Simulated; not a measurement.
Energy ranking of GeN structures

These are results of DFT PBE, scalar-relativistic, plane waves, PAW, not measurements. All cells share a 420 eV cutoff and Γ-centred k meshes spaced at most about 0.3 Å⁻¹ (about 0.25 or finer for metals, 2π included). No spin polarisation.

Energies over the elements count from the elements' standard structures at the same level (N₂ as a molecule), with no fitted energy shifts.

All energies are static (0 K, no zero-point motion). Larger cells and other orderings weren't all tried, so the list isn't exhaustive. Weakly bound directions are ill-defined at this level, which has no dispersion term (P6_3/mmc at 15.2 Å³/atom, R-3m, P-3m1, Cmcm at 11.7 Å³/atom, Cmcm at 14.5 Å³/atom), and this can change margins and order among such cells. Kohn–Sham gaps at this level usually fall short of measured ones. In P-6m2 an odd number of electrons in the primitive cell allows no gap without spin; a larger cell or a magnetic state could open one.

Invented guesses were relaxed alike, and ends that match in structure were merged. ΔE counts from the first row. Coordination counts N atoms around Ge (those within 1.25 times the shortest such distance or 1.15 times the sum of covalent radii; a plus sign parts nearer from farther groups; the shortest distance is added where it is long for a bond; a slash parts the counts of unlike sites). The ends were matched against large subsets of the Crystallography Open Database and the Materials Project, so a missing match doesn't prove that a structure is unreported.

```
 #                                                        reached from                 type and space group  atoms  Å³/atom       coordination  ΔE (meV/atom)  gap on mesh (eV)  in databases
 1                                 a cell proposed by chemical analogy                        Pnnm (No. 58)      8     15.3               Ge 3              0              0.54      no match
 2                       3-, 4-connected net, elements by coordination                        Imm2 (No. 44)      4     15.2               Ge 3              8              0.66      no match
 3                                 a cell proposed by chemical analogy                   P6_3/mmc (No. 194)      8     15.2               Ge 3             93              0.90      no match
 4                                 a cell proposed by chemical analogy                       R-3m (No. 166)      4     15.1               Ge 3            104              0.69      no match
 5                                 a cell proposed by chemical analogy                      P-3m1 (No. 164)      4     16.3               Ge 3            105              0.89      no match
 6                       3-, 4-connected net, elements by coordination                        Cmmm (No. 65)      4     18.5               Ge 2            433              0.00      no match
 7                                                    CaSi type (Cmcm)                        Cmcm (No. 63)      4     11.7               Ge 5            532              0.00      no match
 8  3-, 4-connected net, elements by coordination, changed on relaxing                        Cmcm (No. 63)      8     14.5  Ge 2/4 from 2.7 Å            547              0.00      no match
 9                       5-, 6-connected net, elements by coordination                        Cmmm (No. 65)      4     12.3    Ge 4 from 2.3 Å            593              0.00      no match
10                                     nickel arsenide type (P6_3/mmc)  nickel arsenide, P6_3/mmc (No. 194)      4     11.5    Ge 6 from 2.3 Å            711              0.00      no match
11                                       tungsten carbide type (P-6m2)    tungsten carbide, P-6m2 (No. 187)      2     11.3               Ge 6            824              0.00      no match
12                                             NaTl (B32) type (Fd-3m)          NaTl (B32), Fd-3m (No. 227)      4     12.4  Ge 4+6 from 2.5 Å           1990              0.00      no match
```

The lowest: Space group Pnnm (No. 58), orthorhombic, a = 5.054 Å, b = 7.795 Å, c = 3.098 Å. Ge has 3 N at 1.86–1.88 Å and 1 Ge at 2.50 Å; N is surrounded by 3 Ge at 1.86–1.88 Å. Its energy over the elements is +0.076 eV/atom. A positive value: parting into the elements would lower its energy. An observed structure of this formula, if there is one, may be missing.

```
CELL_PARAMETERS angstrom
5.05388 0.00000 0.00000
0.00000 7.79540 0.00000
0.00000 0.00000 3.09764
ATOMIC_POSITIONS crystal
Ge 0.95013 0.84300 0.00000
Ge 0.45013 0.65700 0.50000
Ge 0.54987 0.34300 0.50000
Ge 0.04987 0.15700 0.00000
N 0.26540 0.71393 0.00000
N 0.76540 0.78607 0.50000
N 0.23460 0.21393 0.50000
N 0.73460 0.28607 0.00000
```

The second: Space group Imm2 (No. 44), orthorhombic, a = 3.095 Å, b = 7.658 Å, c = 5.141 Å. Ge is surrounded by 3 N at 1.87–1.88 Å and 1 Ge at 2.52 Å; N has 3 Ge at 1.87–1.88 Å. Counting N atoms around Ge, the first and the second both have Ge 3. The first and the second both hold Ge–Ge pairs. Shaken at random and relaxed again, row 2 came back. Cells without such a test can be saddle points.

```cif
data_structure
_symmetry_space_group_name_H-M 'Imm2'
_symmetry_Int_Tables_number 44
_cell_length_a 3.0951
_cell_length_b 7.6578
_cell_length_c 5.1408
_cell_angle_alpha 90.000
_cell_angle_beta 90.000
_cell_angle_gamma 90.000
_cell_volume 121.85
loop_
_atom_site_label
_atom_site_type_symbol
_atom_site_symmetry_multiplicity
_atom_site_Wyckoff_symbol
_atom_site_fract_x
_atom_site_fract_y
_atom_site_fract_z
_atom_site_occupancy
Ge1 Ge 4 d 0.50000 0.16465 0.10614 1
N1 N 4 d 0.50000 0.24857 0.76258 1
```

Some candidate types were left out of the draw beforehand, so a known form may be missing.
